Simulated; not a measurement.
The calculation used DFT PBE, scalar-relativistic, plane waves, PAW. Settings: cutoff 420 eV, Γ-centred meshes spaced at most about 0.3 Å⁻¹, and about 0.25 Å⁻¹ or finer for metals (2π included), Gaussian smearing. No spin polarisation.

These are static total energies at zero pressure.

Compare these two cells of In₃O, each relaxed at this level.

A.

```yaml
crystal:
  lattice:
    - [2.88232, -1.66375, 0.00000]
    - [2.88232, 1.66375, 0.00000]
    - [-1.87467, 0.00000, 9.53190]
  atoms:
    - { symbol: In, position: [0.52561, 0.52561, 0.83480] }
    - { symbol: In, position: [0.30714, 0.30714, 0.19117] }
    - { symbol: In, position: [0.43249, 0.43249, 0.51989] }
    - { symbol: O, position: [0.23133, 0.23133, 0.95414] }
```

B.

```yaml
crystal:
  lattice:
    - [5.86692, 0.00000, 0.00000]
    - [-2.93346, 5.08090, 0.00000]
    - [0.00000, 0.00000, 5.93922]
  atoms:
    - { symbol: In, position: [0.66263, 0.00000, 0.75000] }
    - { symbol: In, position: [0.33737, 0.00000, 0.25000] }
    - { symbol: In, position: [0.00000, 0.66263, 0.75000] }
    - { symbol: In, position: [0.33737, 0.33737, 0.75000] }
    - { symbol: In, position: [0.00000, 0.33737, 0.25000] }
    - { symbol: In, position: [0.66263, 0.66263, 0.25000] }
    - { symbol: O, position: [0.00000, 0.00000, 0.50000] }
    - { symbol: O, position: [0.00000, 0.00000, 0.00000] }
```

Task: Which is lower in energy, and by how much?

Result: A is lower, by 129 meV/atom. A has space group Cm (No. 8), 22.9 Å³/atom and no gap on its mesh; B has space group P6_3/mcm (No. 193), 22.1 Å³/atom and no gap. Counting In atoms around O (those within 1.25 times the shortest such distance or 1.15 times the sum of covalent radii; the shortest distance is added where it is long for a bond), A has O 4 and B has O 6 from 2.5 Å. The lower one is the more open, so pressure narrows the difference. In A, In on its first site is surrounded by 3 O at 2.23 Å and 1 In at 3.00 Å; In on its second site has 1 O at 2.26 Å and 1 In at 3.14 Å; around O lie 4 In at 2.23–2.26 Å; 1 more site not described. In B, around In lie 2 O at 2.47 Å; around O lie 6 In at 2.47 Å and 2 O at 2.97 Å. Origin: A, invented, then shaken at random and relaxed again; B, invented.

In Cm an odd number of electrons in the primitive cell allows no gap without spin; a larger cell or a magnetic state could open one. Cells relaxed within their symmetry can be saddle points.
